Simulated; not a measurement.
# GaF3: the cost of one run

Computed with an electronic-structure code (DFT PBE, scalar-relativistic, plane waves, PAW, unless a step's input says otherwise).

1 further run of the same task is left out (it didn't finish).

### Step 1. The starting structure

Symmetry: Pmmm, No. 47, orthorhombic system. The conventional cell has a = 3.728 Å, b = 6.270 Å, c = 7.602 Å, α = 90.00°, β = 90.00°, γ = 90.00°. Ga (site symmetry mm2) is surrounded by 4 F at 1.86 to 1.95 Å. Ga (site symmetry mmm) is surrounded by 6 F at 1.51 to 1.86 Å. Around F (site symmetry mm2) lie 2 Ga at 1.88 Å. Around F (site symmetry mmm) lie 4 F at 1.94 Å and 2 Ga at 1.95 Å. F (site symmetry mmm) is surrounded by 2 Ga at 1.86 Å. Around F (site symmetry m) lie 1 F at 1.43 Å and 1 Ga at 1.51 Å.

As a file:

```xyz
12
Lattice="3.7283 0.0000 0.0000 0.0000 6.2699 0.0000 0.0000 0.0000 7.6023" Properties=species:S:1:pos:R:3 pbc="T T T"
Ga    0.0000    0.0000    1.9451
Ga    0.0000    0.0000    5.6573
Ga    0.0000    3.1349    0.0000
F     1.8641    0.0000    1.7239
F     0.0000    0.0000    0.0000
F     0.0000    0.0000    3.8012
F     0.0000    4.4664    0.7141
F     0.0000    1.8035    0.7141
F     1.8641    0.0000    5.8785
F     0.0000    4.4664    6.8882
F     0.0000    1.8035    6.8882
F     1.8641    3.1349    0.0000
```

Recipe of the guess: 6-connected net, bridging atoms on its edges, bridges bent (Pmmm, No. 47). The dimensions are guesses.

### Step 2. Probe: one point on a coarse mesh

Input file input.yaml:

```yaml
crystal:
  lattice:
    - [3.72826995, 0.0, 0.0]
    - [0.0, 6.26989519, 0.0]
    - [0.0, 0.0, 7.60234626]
  atoms:
    - { symbol: Ga, position: [0.0, 0.0, 0.25585448] }
    - { symbol: Ga, position: [0.0, 0.0, 0.74414552] }
    - { symbol: Ga, position: [0.0, 0.5, 0.0] }
    - { symbol: F, position: [0.5, 0.0, 0.22675519] }
    - { symbol: F, position: [0.0, 0.0, 0.0] }
    - { symbol: F, position: [0.0, 0.0, 0.5] }
    - { symbol: F, position: [0.0, 0.71235636, 0.09393183] }
    - { symbol: F, position: [0.0, 0.28764364, 0.09393183] }
    - { symbol: F, position: [0.5, 0.0, 0.77324481] }
    - { symbol: F, position: [0.0, 0.71235636, 0.90606817] }
    - { symbol: F, position: [0.0, 0.28764364, 0.90606817] }
    - { symbol: F, position: [0.5, 0.5, 0.0] }
basis:
  ecutwfc: 420
kpoints:
  mp_grid: { grid: [6, 4, 2] }
hamiltonian:
  xc: pbe
scf:
  occupations: { method: gaussian, width: 0.1 }
  lower_state_search: "off"
output:
  forces: true
  stress: true
  eigenvalues: true
```

Started as:

```bash
$ dft run input.yaml --threads 1 --pin off --max-ram 2560MiB --backend cpu --events-out ev --progress --plain --runs-dir out
```

What time and memory should one allow on 1 thread of Arm Neoverse V1, shared host?

About 25 s, with a peak of 0.5 GiB.
